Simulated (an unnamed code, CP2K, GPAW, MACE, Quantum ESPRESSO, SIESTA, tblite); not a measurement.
# Generalised stacking fault on (110) of a LiCl-LiBr solid solution (56 atoms) in SIESTA

Wanted: SIESTA inputs and outputs for generalised stacking fault on (110) of a LiCl-LiBr solid solution (56 atoms), checked against a plane-wave reference.

Main program and level: SIESTA 5.4.2; the method is named at each step.

### 1. Starting point

The cell holds 56 atoms: 28 Li, 10 Br and 18 Cl. Cell: a = 7.448 Å, b = 5.266 Å, c = 26.488 Å, α = 90.0°, β = 82.6°, γ = 90.0°. Rock-salt LiCl lattice (a = 5.2663 Å, the value set for the mixture), cell with z along [110], 2 x 1 x 7 periods; the third cell vector is tilted by 0.917 of 1/2[1-10] and lengthened by 0.2 Å, so the cell holds one fault; displaced by a Gaussian of 0.01 Å; 10 of 28 Cl sites given to Br at random (lattice constant by Vegard's rule between LiCl and LiBr). Then every atom was moved at random, 0.02 Å r.m.s. a Cartesian component. The structure's axis is c.

The yardstick, on the same geometry:

```
method                                           : Kohn-Sham DFT, PBE, SSSP efficiency 1.3.0 pseudopotentials, plane waves (Quantum ESPRESSO 7.5); sssp-pbe-1.3.0-efficiency, cutoffs 45/360 Ry, Γ point
r.m.s. force component                           : 0.11 eV/Å
longest force                                    : 0.3554 eV/Å
pressure                                         : -0.292 GPa
gap (highest filled to lowest empty level) : 5.457 eV
time                                             : 4 min on 2 MPI ranks of Arm Neoverse V1, shared host
CPU time                                         : 7.9 min
```

### 2. PBE, DZP, shift 0.01 Ry, mesh 300 Ry

Method: Kohn-Sham DFT, PBE, PseudoDojo 0.4.1 norm-conserving pseudopotentials (converted to PSML), numerical atomic orbitals (DZP), diagonalisation.

The .psml files are PseudoDojo norm-conserving potentials that we converted to this format, checked against plane waves on the same files for H, C, O, Si, Ge and Ca alone.

The input, input.fdf:

```
SystemLabel cell
NumberOfAtoms 56
NumberOfSpecies 3
%block ChemicalSpeciesLabel
  1 3 Li
  2 35 Br
  3 17 Cl
%endblock ChemicalSpeciesLabel
LatticeConstant 1.0 Ang
%block LatticeVectors
  7.44767 0.00000 0.00000
  0.00000 5.26630 0.00000
  3.41349 0.00000 26.26686
%endblock LatticeVectors
PAO.BasisSize DZP
PAO.EnergyShift 0.01 Ry
PAO.Polarization.NonPerturbative T
XC.Functional GGA
XC.Authors PBE
MeshCutoff 300 Ry
%block kgrid_Monkhorst_Pack
  1 0 0 0.0
  0 1 0 0.0
  0 0 1 0.0
%endblock kgrid_Monkhorst_Pack
SolutionMethod diagon
OccupationFunction FD
ElectronicTemperature 580 K
SCF.Mixer.Method Pulay
SCF.Mixer.Weight 0.05
SCF.Mixer.History 8
SCF.Mix Hamiltonian
MaxSCFIterations 300
SCF.DM.Tolerance 1e-04
SCF.H.Tolerance 1.0e-3 eV
WriteForces T
Write.HirshfeldPop T
Write.VoronoiPop T
Write.DM F
Write.H F
XML.Write F
AtomicCoordinatesFormat Fractional
%block AtomicCoordinatesAndAtomicSpecies
  0.55074 0.99543 0.99144 1
  0.71614 0.00369 0.06965 2
  0.93952 0.00089 0.14214 1
  0.64934 0.99801 0.21395 3
  0.87356 0.99865 0.28271 1
  0.58994 0.99783 0.35436 3
  0.80533 0.00615 0.42505 1
  0.52062 0.01023 0.49684 3
  0.74736 0.99341 0.56704 1
  0.45852 0.99918 0.63876 3
  0.67716 0.99603 0.70827 1
  0.39350 0.00266 0.78021 3
  0.60355 0.00858 0.85032 1
  0.33639 0.00026 0.92112 3
  0.04619 0.00707 0.99403 1
  0.22142 0.00505 0.07141 2
  0.43357 0.00096 0.14177 1
  0.15472 0.00235 0.21259 3
  0.36971 0.99754 0.28437 1
  0.08725 0.99278 0.35313 2
  0.30272 0.99888 0.42585 1
  0.02060 0.99296 0.49572 3
  0.23808 0.00091 0.56688 1
  0.96073 0.99394 0.63755 3
  0.17726 0.00059 0.70794 1
  0.89383 0.99660 0.77859 3
  0.10089 0.00704 0.84987 1
  0.82330 0.99100 0.92093 3
  0.21958 0.50883 0.06907 1
  0.93747 0.49961 0.14081 3
  0.14782 0.50226 0.21156 1
  0.86952 0.50465 0.28407 3
  0.08540 0.49653 0.35563 1
  0.80390 0.49579 0.42590 2
  0.02273 0.49919 0.49613 1
  0.74470 0.49510 0.56678 3
  0.95922 0.50102 0.63692 1
  0.67555 0.51036 0.70812 3
  0.89321 0.49696 0.77835 1
  0.60718 0.50324 0.85001 3
  0.82755 0.49751 0.92077 1
  0.54099 0.49934 0.99026 3
  0.72301 0.49235 0.07025 1
  0.43963 0.49702 0.14147 2
  0.64991 0.49600 0.21123 1
  0.37037 0.50465 0.28362 2
  0.58669 0.49184 0.35366 1
  0.29862 0.50921 0.42501 2
  0.52127 0.50568 0.49514 1
  0.23665 0.49861 0.56709 3
  0.45152 0.50362 0.63754 1
  0.17558 0.49983 0.70958 2
  0.39484 0.49397 0.77875 1
  0.10829 0.50446 0.84945 2
  0.32836 0.49175 0.92141 1
  0.04750 0.49890 0.99166 2
%endblock AtomicCoordinatesAndAtomicSpecies
```

The run is started by

```console
$ OMP_NUM_THREADS=1 siesta < input.fdf > output.txt
```

The log of the run:

```text
Version         : 5.4.2
reinit: System Name:
reinit: System Label: cell
initatom: Reading input for the pseudopotentials and atomic orbitals ----------
Species number:   1 Atomic number:    3 Label: Li
Species number:   2 Atomic number:   35 Label: Br
Species number:   3 Atomic number:   17 Label: Cl
Ground state valence configuration (from tables):   2s01  2p00  3d00  4f00
Ground state valence configuration (from tables):   4s02  4p05  4d00  4f00
Ground state valence configuration (from tables):   3s02  3p05  3d00  4f00
---- Processing specs for species: Li
GGA--PBE XC_GGA_X_PBE--XC_GGA_C_PBE pb
Semicore shell(s) with  2 electrons included in the valence for Li
---- Processing specs for species: Br
GGA--PBE XC_GGA_X_PBE--XC_GGA_C_PBE pb
---- Processing specs for species: Cl
GGA--PBE XC_GGA_X_PBE--XC_GGA_C_PBE pb
Semicore shell(s): 1s
Li pseudopotential only contains V_ls up to l=1 -- lmxkb reset.
Br pseudopotential only contains V_ls up to l=2 -- lmxkb reset.
Cl pseudopotential only contains V_ls up to l=2 -- lmxkb reset.
Using PAO.SplitTailNorm
%block ChemicalSpeciesLabel
    1    3 Li                      # Species index, atomic number, species label
    2   35 Br                      # Species index, atomic number, species label
    3   17 Cl                      # Species index, atomic number, species label
%endblock ChemicalSpeciesLabel
%block PAO.Basis                 # Define Basis set
Li                    3                    # Species label, number of l-shells
 n=1   0   1                         # n, l, Nzeta
   2.447
   1.000
 n=2   0   2                         # n, l, Nzeta
   8.986      6.783
   1.000      1.000
 n=2   1   1                         # n, l, Nzeta
   8.986
[...]
Br                    3                    # Species label, number of l-shells
[...]
4.300      2.988
[...]
Cl                    3                    # Species label, number of l-shells
[...]
n=3   1   2                         # n, l, Nzeta
   5.047      3.483
   1.000      1.000
 n=3   2   1                         # n, l, Nzeta
   5.047
   1.000
%endblock PAO.Basis
coor:   Atomic-coordinates input format  =     Fractional
siesta: System type = bulk
initatomlists: Number of atoms, orbitals, and projectors:     56   532   728
siesta: ******************** Simulation parameters ****************************
Total number of electrons:   280.000000
Total ionic charge:   280.000000
 Kpoints in:            1 . Kpoints trimmed:            1
siesta: k-grid: Number of k-points = 1
siesta: k-points from Monkhorst-Pack grid
siesta: k-cutoff (effective) =     2.633 Ang
siesta: k-point supercell and displacements
siesta: k-grid:     1     0     0      0.000
siesta: k-grid:     0     1     0      0.000
siesta: k-grid:     0     0     1      0.000
                     ====================================
                        Single-point calculation
                     ====================================
outcell: Unit cell vectors (Ang):
        7.447670    0.000000    0.000000
        0.000000    5.266300    0.000000
        3.413490    0.000000   26.266860
outcell: Cell vector modules (Ang)   :    7.447670    5.266300   26.487730
outcell: Cell angles (23,13,12) (deg):     90.0000     82.5957     90.0000
outcell: Cell volume (Ang**3)        :   1030.2300
Gamma-point calculation with interaction between periodic images
Gamma-point calculation with interaction between periodic images
Some features might not work optimally:
Some features might not work optimally:
e.g. DM initialization from atomic data
e.g. DM initialization from atomic data
new_DM -- step:     1
Initializing Density Matrix...
Attempting to read DM from file... Failed...
DM filled with atomic data:
InitMesh: MESH = 80 x 60 x 288 = 1382400
InitMesh: Mesh cutoff (required, used) =   300.000   324.276 Ry
stepf: Fermi-Dirac step function
        iscf     Eharris(eV)        E_KS(eV)     FreeEng(eV)     dDmax    Ef(eV) dHmax(eV)
   scf:    1   -17867.085829   -17886.137768   -17886.137768  0.611304 -4.999007  1.522584
   scf:    2   -17886.446510   -17886.294054   -17886.294054  0.004593 -5.025306  1.355991
   scf:    3   -17887.415356   -17886.961054   -17886.961054  0.035572 -5.224444  0.322318
[...]
scf:   11   -17886.999569   -17886.999569   -17886.999569  0.000101 -5.333567  0.001860
   scf:   12   -17886.999569   -17886.999569   -17886.999569  0.000048 -5.332930  0.000212
SCF Convergence by DM+H criterion
max |DM_out - DM_in|         :     0.0000480853
max |H_out - H_in|      (eV) :     0.0002120111
SCF cycle converged after 12 iterations
Using DM_out to compute the final energy and forces
siesta: E_KS(eV) =           -17886.9996
siesta: E_KS - E_eggbox =    -17886.9996
siesta: Atomic forces (eV/Ang):
     1   -0.228174    0.018551   -0.331057
     2    0.302897   -0.149560   -0.009972
     3   -0.054853   -0.005665    0.183179
[...]
55    0.326262    0.054583   -0.037355
    56   -0.249433    0.080726    0.219667
----------------------------------------
   Tot   -0.007665    0.005215   -0.003007
----------------------------------------
   Max    0.360472
   Res    0.125490    sqrt( Sum f_i^2 / 3N )
----------------------------------------
   Max    0.360472    constrained
Stress tensor Voigt[x,y,z,yz,xz,xy] (kbar):      -27.51       32.77       10.74       -0.06       -1.48        0.18
(Free)E + p*V (eV/cell)   -17890.4289
Target enthalpy (eV/cell)   -17886.9996
siesta: Program's energy decomposition (eV):
siesta: Ebs     =     -5629.532251
siesta: Eions   =     26187.101195
siesta: Ena     =      6994.128487
siesta: Ekin    =      7906.762638
siesta: Enl     =     -1794.129451
siesta: DEna    =       113.477829
siesta: DUscf   =         1.003593
siesta: Ex      =     -4572.457763
siesta: Ec      =      -348.683707
siesta: Exc     =     -4921.141470
siesta: Eharris =    -17886.999569
siesta: Etot    =    -17886.999569
siesta: FreeEng =    -17886.999569
siesta: Final energy (eV):
siesta:  Band Struct. =   -5629.532251
siesta:       Kinetic =    7906.762638
siesta:       Hartree =    2823.506628
siesta:         Exch. =   -4572.457763
siesta:         Corr. =    -348.683707
siesta:   Exch.-corr. =   -4921.141470
siesta:  Ion-electron =  -14569.186803
siesta:       Ion-ion =   -9126.940563
siesta:         Total =  -17886.999569
siesta:         Fermi =      -5.332930
siesta: Stress tensor (static) (eV/Ang**3):
siesta:    -0.017171    0.000112   -0.000927
siesta:     0.000112    0.020451   -0.000036
siesta:    -0.000927   -0.000036    0.006706
siesta: Cell volume =       1030.229971 Ang**3
siesta: Pressure (static):
siesta:                Solid            Molecule  Units
siesta:          -0.00003625         -0.00003638  Ry/Bohr**3
siesta:          -0.00332873         -0.00334053  eV/Ang**3
siesta:          -5.33322081         -5.35211373  kBar
    Orbital volume contribution        =          47.779444 eV
    (Free)E + p_basis*V_orbitals       =      -17839.220125 eV
    (Free)Eharris+ p_basis*V_orbitals  =      -17839.220125 eV
Hirshfeld Atomic Populations:
Atom #   charge [q] valence [e]  Species
     1     0.013333    2.986667  Li
     2     0.017098    6.982902  Br
     3     0.011939    2.988061  Li
     4    -0.031512    7.031512  Cl
     5     0.010919    2.989081  Li
     6    -0.038710    7.038710  Cl
[...]
8    -0.029503    7.029503  Cl
[...]
16     0.014525    6.985475  Br
[...]
20     0.026802    6.973198  Br
[...]
--------------------
 Total    -0.000003
Voronoi Atomic Populations:
Atom #   charge [q] valence [e]  Species
[...]
42    -0.045894    7.045894  Cl
[...]
50    -0.024149    7.024149  Cl
[...]
53     0.005704    2.994296  Li
    54     0.039965    6.960035  Br
    55    -0.003447    3.003447  Li
    56     0.035877    6.964123  Br
--------------------
 Total    -0.000003
```

Banners, paths, timers and routine set-up lines are dropped from the logs unmarked, and long logs keep their key lines alone; longer cuts are marked.

Numbers from this run, and their distance from the reference:

```yaml
r_m_s_force_component: 0.1255 eV/Å
r_m_s_difference_of_force_components: 18.7 meV/Å
longest_difference_of_force_vectors: 64.9 meV/Å
force_difference_over_r_m_s_force: 16.99 %
slope_of_forces_against_the_reference_s: 1.136
correlation_of_force_components: 0.996
spacing_of_highest_filled_and_lowest_empty_level: 5.657 eV
gap_difference: 0.1999 eV
pressure: -0.5333 GPa
pressure_difference: -0.2413 GPa
```

Length of the force difference by element (eV/Å):

```csv
element,atoms,mean,most
Br,10,0.029,0.053
Cl,18,0.013,0.033
Li,28,0.037,0.065
```

Levels nearest the highest filled one (eV from it): -0.56, -0.49, -0.46, -0.37, -0.37, -0.33, -0.30, -0.28, -0.26, -0.23, -0.15, 0.00, 5.66, 6.04, 6.17, 6.91, 6.93, 7.14, 7.25, 7.34, 7.43, 7.45, 7.52, 7.53.

Local excerpt of 9 atoms (numbers count through the whole input) about Li29, which has 5 bonded neighbours where the commonest count for Li is 6; x, y, z are measured from there.

```csv
atom,x,y,z,distance (Å),bonds,Hirshfeld charge (e),Fx,Fy,Fz (eV/Å)
Li29,0.00,0.00,0.00,0.00,5,0.01,0.103,-0.071,0.117
Br56,-1.55,-0.05,-2.03,2.55,5,0.02,-0.249,0.081,0.220
Br16,0.02,2.61,0.06,2.61,5,0.01,0.034,-0.026,-0.139
Cl30,-1.86,-0.05,1.88,2.65,6,-0.03,0.002,0.027,-0.006
Br16,0.02,-2.65,0.06,2.65,5,0.01,0.034,-0.026,-0.139
Br44,1.89,-0.06,1.90,2.68,6,0.03,-0.150,0.088,-0.171
Cl42,2.12,-0.05,-2.07,2.97,5,-0.05,0.136,-0.008,0.158
Li15,-1.55,2.62,-1.97,3.63,5,0.02,-0.142,-0.109,-0.335
Li15,-1.55,-2.64,-1.97,3.64,5,0.02,-0.142,-0.109,-0.335
```

Forces lie 17 % from the reference's.

### 3. PBE, SZ, shift 0.01 Ry, mesh 300 Ry

Method: Kohn-Sham DFT, PBE, PseudoDojo 0.4.1 norm-conserving pseudopotentials (converted to PSML), numerical atomic orbitals (SZ), diagonalisation.

input.fdf, as its differences from that of step 2:

```diff
@@ -14,3 +14,3 @@
 %endblock LatticeVectors
-PAO.BasisSize DZP
+PAO.BasisSize SZ
 PAO.EnergyShift 0.01 Ry
```

The log of the run:

```text
Version         : 5.4.2
reinit: System Name:
reinit: System Label: cell
initatom: Reading input for the pseudopotentials and atomic orbitals ----------
Species number:   1 Atomic number:    3 Label: Li
Species number:   2 Atomic number:   35 Label: Br
Species number:   3 Atomic number:   17 Label: Cl
Ground state valence configuration (from tables):   2s01  2p00  3d00  4f00
Ground state valence configuration (from tables):   4s02  4p05  4d00  4f00
Ground state valence configuration (from tables):   3s02  3p05  3d00  4f00
---- Processing specs for species: Li
GGA--PBE XC_GGA_X_PBE--XC_GGA_C_PBE pb
Semicore shell(s) with  2 electrons included in the valence for Li
---- Processing specs for species: Br
GGA--PBE XC_GGA_X_PBE--XC_GGA_C_PBE pb
---- Processing specs for species: Cl
[... lines left out ...]
Total number of electrons:   280.000000
[... lines left out ...]
stepf: Fermi-Dirac step function
        iscf     Eharris(eV)        E_KS(eV)     FreeEng(eV)     dDmax    Ef(eV) dHmax(eV)
[... lines left out ...]
SCF Convergence by DM+H criterion
[... lines left out ...]
SCF cycle converged after 10 iterations
[... lines left out ...]
   Max    0.344368
[... lines left out ...]
   Max    0.344368    constrained
Stress tensor Voigt[x,y,z,yz,xz,xy] (kbar):       -6.34       85.98       32.57       -0.04       -1.41        0.20
[... lines left out ...]
siesta: FreeEng =    -17834.944583
siesta: Final energy (eV):
siesta:  Band Struct. =   -5330.525268
siesta:       Kinetic =    8231.164727
siesta:       Hartree =    3093.226635
siesta:         Exch. =   -4674.432304
siesta:         Corr. =    -349.202846
siesta:   Exch.-corr. =   -5023.635150
siesta:  Ion-electron =  -15008.760231
siesta:       Ion-ion =   -9126.940563
siesta:         Total =  -17834.944583
siesta:         Fermi =      -2.906737
siesta: Stress tensor (static) (eV/Ang**3):
siesta:    -0.003959    0.000128   -0.000877
siesta:     0.000128    0.053664   -0.000023
siesta:    -0.000877   -0.000023    0.020331
siesta: Cell volume =       1030.229971 Ang**3
siesta: Pressure (static):
siesta:                Solid            Molecule  Units
siesta:          -0.00025426         -0.00025668  Ry/Bohr**3
siesta:          -0.02334501         -0.02356703  eV/Ang**3
siesta:         -37.40282637        -37.75854200  kBar
    Orbital volume contribution        =          20.687242 eV
    (Free)E + p_basis*V_orbitals       =      -17814.257341 eV
    (Free)Eharris+ p_basis*V_orbitals  =      -17814.257342 eV
Hirshfeld Atomic Populations:
Atom #   charge [q] valence [e]  Species
     1     0.181644    2.818356  Li
     2    -0.143379    7.143379  Br
     3     0.178476    2.821524  Li
     4    -0.200093    7.200093  Cl
     5     0.178813    2.821187  Li
     6    -0.209379    7.209379  Cl
[...]
8    -0.198610    7.198610  Cl
[...]
16    -0.145623    7.145623  Br
[...]
20    -0.125699    7.125699  Br
[...]
--------------------
 Total    -0.000001
Voronoi Atomic Populations:
Atom #   charge [q] valence [e]  Species
[...]
42    -0.265151    7.265151  Cl
[...]
50    -0.249421    7.249421  Cl
[...]
53     0.241150    2.758850  Li
    54    -0.218390    7.218390  Br
    55     0.233283    2.766717  Li
    56    -0.222556    7.222556  Br
--------------------
 Total    -0.000001
```

Against the reference:

| Property | Result |
| --- | --- |
| r.m.s. force component | 0.1264 eV/Å |
| r.m.s. difference of force components | 28.11 meV/Å |
| longest difference of force vectors | 85.65 meV/Å |
| force difference over r.m.s. force | 25.55 % |
| slope of forces against the reference's | 1.127 |
| correlation of force components | 0.9812 |
| gap (highest filled to lowest empty level) | 5.132 eV |
| gap difference | -0.3249 eV |
| pressure | -3.74 GPa |
| pressure difference | -3.448 GPa |

This is a coarse setting, run to see what it loses.

Against the first run (17 %), the force difference from the reference is 26 %, with 168 basis functions against 532: the smaller basis costs accuracy.

(Continued in part 2 of 2.)

[Also dropped from logs without a mark: logging warnings of Python, and SIESTA's first energy breakdown and zero terms.]

[Logs are printed without paths, hosts, clocks, repeated set-up lines and the standing remarks that a program may print on its own settings, such as how far it seeks lower states.]

[Hosts, paths, dates, database ids (printed as entryN), source tags and the programs' standing remarks are cut or masked in the printed files.]
